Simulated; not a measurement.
A relaxation computed with an electronic-structure code, from input to last step.

```yaml
crystal:
  lattice:
    - [3.7022960314, 2.1375216104, 3.0658295698]
    - [-3.7022960314, 2.1375216104, 3.0658295698]
    - [0.0, -4.2750432206, 3.0658295698]
  atoms:
    - { symbol: Te, position: [0.2521, 0.2521, 0.2521] }
    - { symbol: Te, position: [0.7479, 0.7479, 0.7479] }
    - { symbol: Br, position: [0.5, 0.2449, 0.7551] }
    - { symbol: Br, position: [0.7551, 0.5, 0.2449] }
    - { symbol: Br, position: [0.2449, 0.7551, 0.5] }
basis:
  ecutwfc: 420
kpoints:
  mp_grid: { grid: [3, 3, 3] }
hamiltonian:
  xc: pbe
scf:
  occupations: { method: gaussian, width: 0.1 }
  lower_state_search: "off"
output:
  forces: true
  stress: true
  eigenvalues: true
relax:
  adjacent_minimum: "off"
  f_tol: 0.04
  max_steps: 70
  cell: { stress_tol: 0.4 }
```

```bash
dft run input.yaml --threads 1 --pin off --max-ram 2560MiB --backend cpu --events-out ev --progress --plain --runs-dir out
```

All numbers below come from an electronic-structure code, DFT PBE, scalar-relativistic, plane waves, PAW.

Of 18 frames 10 are shown, positions in Å and forces in eV/Å; the SCF threshold varies from step to step. Steps run on the plane waves of an earlier cell, with a Pulay correction in the pressure. The basis is chosen afresh for the last frame, the zero of the energies, and at times for earlier ones too; energy and pressure step there, also at an unchanged geometry.

```xyz
5
Lattice="3.7023 2.1375 3.0658 -3.7023 2.1375 3.0658 0.0000 -4.2750 3.0658" Properties=species:S:1:pos:R:3:forces:R:3 pbc="T T T" step=1 free_energy_over_end_meV_per_atom=718.00 pressure_GPa=10.01
Te    0.0000    0.0000    2.3187    0.0000    0.0000   -0.5812
Te    0.0000    0.0000    6.8788    0.0000    0.0000    0.5812
Br    0.9445   -1.6358    4.5987    0.2956   -0.5120    0.0000
Br    0.9445    1.6358    4.5987    0.2956    0.5120    0.0000
Br   -1.8889    0.0000    4.5987   -0.5913    0.0000    0.0000
5
Lattice="3.8752 2.2374 3.3681 -3.8752 2.2374 3.3681 0.0000 -4.4747 3.3681" Properties=species:S:1:pos:R:3:forces:R:3 pbc="T T T" step=3 free_energy_over_end_meV_per_atom=465.69 pressure_GPa=1.41
Te    0.0000    0.0000    2.6219    0.0000    0.0000    0.2391
Te    0.0000    0.0000    7.4826    0.0000    0.0000   -0.2391
Br    1.0664   -1.8471    5.0522    0.2150   -0.3724    0.0000
Br    1.0664    1.8471    5.0522    0.2150    0.3724    0.0000
Br   -2.1328    0.0000    5.0522   -0.4300    0.0000    0.0000
5
Lattice="3.8522 2.2241 3.6646 -3.8522 2.2241 3.6646 0.0000 -4.4481 3.6646" Properties=species:S:1:pos:R:3:forces:R:3 pbc="T T T" step=5 free_energy_over_end_meV_per_atom=306.55 pressure_GPa=-1.20
Te    0.0000    0.0000    3.3178    0.0000    0.0000    0.1244
Te    0.0000    0.0000    7.6760    0.0000    0.0000   -0.1244
Br    1.2231   -2.1185    5.4969    0.1019   -0.1765    0.0000
Br    1.2231    2.1185    5.4969    0.1019    0.1765    0.0000
Br   -2.4463    0.0000    5.4969   -0.2038    0.0000    0.0000
5
Lattice="3.5312 2.0387 3.8943 -3.5312 2.0387 3.8943 0.0000 -4.0774 3.8943" Properties=species:S:1:pos:R:3:forces:R:3 pbc="T T T" step=7 free_energy_over_end_meV_per_atom=220.69 pressure_GPa=0.05
Te    0.0000    0.0000    3.7200    0.0000    0.0000   -0.0088
Te    0.0000    0.0000    7.9628    0.0000    0.0000    0.0088
Br    1.2322   -2.1342    5.8414    0.0785   -0.1360    0.0000
Br    1.2322    2.1342    5.8414    0.0785    0.1360    0.0000
Br   -2.4644    0.0000    5.8414   -0.1570    0.0000    0.0000
5
Lattice="3.4799 2.0091 3.8938 -3.4799 2.0091 3.8938 0.0000 -4.0183 3.8938" Properties=species:S:1:pos:R:3:forces:R:3 pbc="T T T" step=9 free_energy_over_end_meV_per_atom=197.40 pressure_GPa=1.46
Te    0.0000    0.0000    3.7518    0.0000    0.0000    0.2463
Te    0.0000    0.0000    7.9296    0.0000    0.0000   -0.2463
Br    1.3989   -2.4229    5.8407    0.0328   -0.0567    0.0000
Br    1.3989    2.4229    5.8407    0.0328    0.0567    0.0000
Br   -2.7978    0.0000    5.8407   -0.0655    0.0000    0.0000
5
Lattice="3.5851 2.0698 3.8199 -3.5851 2.0698 3.8199 0.0000 -4.1397 3.8199" Properties=species:S:1:pos:R:3:forces:R:3 pbc="T T T" step=10 free_energy_over_end_meV_per_atom=161.75 pressure_GPa=-0.16
Te    0.0000    0.0000    3.7471    0.0000    0.0000   -0.2189
Te    0.0000    0.0000    7.7126    0.0000    0.0000    0.2189
Br    1.5363   -2.6610    5.7299    0.0975   -0.1689    0.0000
Br    1.5363    2.6610    5.7299    0.0975    0.1689    0.0000
Br   -3.0726    0.0000    5.7299   -0.1951    0.0000    0.0000
5
Lattice="3.7888 2.1875 3.6015 -3.7888 2.1875 3.6015 0.0000 -4.3750 3.6015" Properties=species:S:1:pos:R:3:forces:R:3 pbc="T T T" step=12 free_energy_over_end_meV_per_atom=70.32 pressure_GPa=-0.36
Te    0.0000    0.0000    3.5275    0.0000    0.0000   -0.0944
Te    0.0000    0.0000    7.2771    0.0000    0.0000    0.0944
Br    1.8236   -3.1586    5.4023    0.0390   -0.0676    0.0000
Br    1.8236    3.1586    5.4023    0.0390    0.0676    0.0000
Br   -3.6473    0.0000    5.4023   -0.0781    0.0000    0.0000
5
Lattice="3.9346 2.2716 3.2997 -3.9346 2.2716 3.2997 0.0000 -4.5433 3.2997" Properties=species:S:1:pos:R:3:forces:R:3 pbc="T T T" step=14 free_energy_over_end_meV_per_atom=20.67 pressure_GPa=-0.06
Te    0.0000    0.0000    3.2816    0.0000    0.0000    0.0543
Te    0.0000    0.0000    6.6174    0.0000    0.0000   -0.0543
Br    1.9617   -3.3978    4.9495    0.0042   -0.0073    0.0000
Br    1.9617    3.3978    4.9495    0.0042    0.0073    0.0000
Br   -3.9234    0.0000    4.9495   -0.0085    0.0000    0.0000
5
Lattice="4.1843 2.4158 3.0252 -4.1843 2.4158 3.0252 0.0000 -4.8316 3.0252" Properties=species:S:1:pos:R:3:forces:R:3 pbc="T T T" step=16 free_energy_over_end_meV_per_atom=2.79 pressure_GPa=-0.46
Te    0.0000    0.0000    2.9852    0.0000    0.0000   -0.0091
Te    0.0000    0.0000    6.0904    0.0000    0.0000    0.0091
Br    2.0920   -3.6234    4.5378    0.0002   -0.0003    0.0000
Br    2.0920    3.6234    4.5378    0.0002    0.0003    0.0000
Br   -4.1840    0.0000    4.5378   -0.0003    0.0000    0.0000
5
Lattice="4.1463 2.3939 3.0205 -4.1463 2.3939 3.0205 0.0000 -4.7878 3.0205" Properties=species:S:1:pos:R:3:forces:R:3 pbc="T T T" step=18 free_energy_over_end_meV_per_atom=0.00 pressure_GPa=0.13
Te    0.0000    0.0000    2.9996    0.0000    0.0000   -0.0053
Te    0.0000    0.0000    6.0619    0.0000    0.0000    0.0053
Br    2.0726   -3.5899    4.5308    0.0006   -0.0010    0.0000
Br    2.0726    3.5899    4.5308    0.0006    0.0010    0.0000
Br   -4.1452    0.0000    4.5308   -0.0012    0.0000    0.0000
```

The start puts this composition into another compound's structure type, which needn't suit it. At the end the space group is R-3m (tolerance 0.05 Å).

Time: 28 s on 1 thread of Intel(R) Xeon(R) 6975P-C (Granite Rapids) (shared host), peak memory 0.4 GiB.

The k mesh is coarse. Spin polarisation was left out, and a magnetic state may lie lower.